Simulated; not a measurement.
The computed numbers are results of PBE, scalar-relativistic (collinear spin) in a plane-wave PAW code at 420 eV, Γ-centred 10×10×10 mesh, 0.05 eV Gaussian smearing. The datasets are the program's generated set soft_2.

The calculation on NaXS2, where X is one element, gave:

* Space group: R-3m (No. 166)
* Conventional cell: a = 4.036 Å, b = 4.036 Å, c = 20.024 Å, α = 90.00°, β = 90.00°, γ = 120.00°
* Volume: 23.54 Å³/atom
* Band gap: 1.75 eV
* Smallest direct gap: 1.77 eV (over both spins)
* Magnetic state: ferromagnetic
* Site spin moments: X 6.90 μB
* Spin moment of the cell: 7.00 μB
* Bader charges: Na 0.85; X 1.84; S -1.34 e
* f electrons (orthogonalised atomic orbitals): X 7.13
* Formation energy from the elements (0 K, uncorrected): -1.85 eV/atom
* Bulk modulus (Birch–Murnaghan): 42 GPa
* Pressure derivative B0′: 4.5

Sites: Na on 3b, X on 3a, S on 6c.

Q: Which element is X?
A. Eu
B. Tb
C. Gd
D. Dy

A: C. X is Gd, so the compound is NaGdS2.

The start was a prototype's sites filled with these elements; the Crystallography Open Database holds the compound in this structure.

Semilocal functionals without a U place occupied f levels too high and empty ones too low, so gaps that touch them come out too small. Scalar-relativistic only: spin–orbit splittings of the heavy atoms' levels are missing. The run wasn't fully tested for a lower electronic state. Site moments are of spin, integrated over atomic spheres. The moments were started parallel, and the real magnetic order may be another.

Timing: 8 of the runs behind this (inputs of 4 atoms) took 2 to 2.4 min of wall time each (median 2.2 min), on 2 threads of Arm Neoverse N1. Launch command: `dft run input.yaml --threads 2 --pin off --max-ram 2662MiB --backend cpu --events-out ev --progress --plain --runs-dir out`. The hosts were shared, and the program was a development build.
